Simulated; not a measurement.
The calculation used an electronic-structure code, DFT PBE, scalar-relativistic, plane waves, PAW. Settings: cutoff 420 eV, Γ-centred meshes spaced at most about 0.3 Å⁻¹ (2π included), Gaussian smearing. No spin polarisation.

All energies are static (0 K, no zero-point motion).

Problem. Order these relaxed structures of HfCl₂F₂ by energy, lowest first, with the energy over the lowest of them.
1.

```
Hf Cl F
1.0
    -2.73551    2.73551    3.12658
     2.73551   -2.73551    3.12658
     2.73551    2.73551   -3.12658
Hf Cl F
1 2 2
Cartesian
  0.0000 0.0000 0.0000
  0.0000 2.7355 1.5633
  2.7355 0.0000 1.5633
  0.0000 0.0000 4.3451
  0.0000 0.0000 1.9081
```

2.

```
Hf Cl F
1.0
     3.81338   -4.29471    0.00000
     3.81338    4.29471    0.00000
     0.00000    0.00000    3.73505
Hf Cl F
1 2 2
Cartesian
  0.0000 0.0000 0.0000
  1.7230 0.0000 1.8675
  5.9038 0.0000 1.8675
  3.8134 -2.3589 0.0000
  3.8134 2.3589 0.0000
```

Solution. 2 (0 meV/atom), 1 (831 meV/atom). Forms: cell 2 Cmmm; cell 1 I4/mmm. Counting Cl or F atoms around Hf (for each partner element, those within 1.25 times its shortest distance or 1.15 times the sum of covalent radii, where it is the nearest in units of that sum or under 1.3; a plus sign parts groups by distance over the sum of covalent radii): cell 2 has Hf 6; cell 1 has Hf 2+8. Both come from invented guesses. Shaken at random and relaxed again, cell 2 came back.

No dispersion correction is applied, so the spacing and binding between layers, chains or molecules are poorly described (Cmmm), and this can change margins and order among such cells. Spin–orbit coupling, which can matter for Hf, is left out. Cells without such a test can be saddle points. Some types were kept out of the candidates beforehand, so the set may lack a known form.
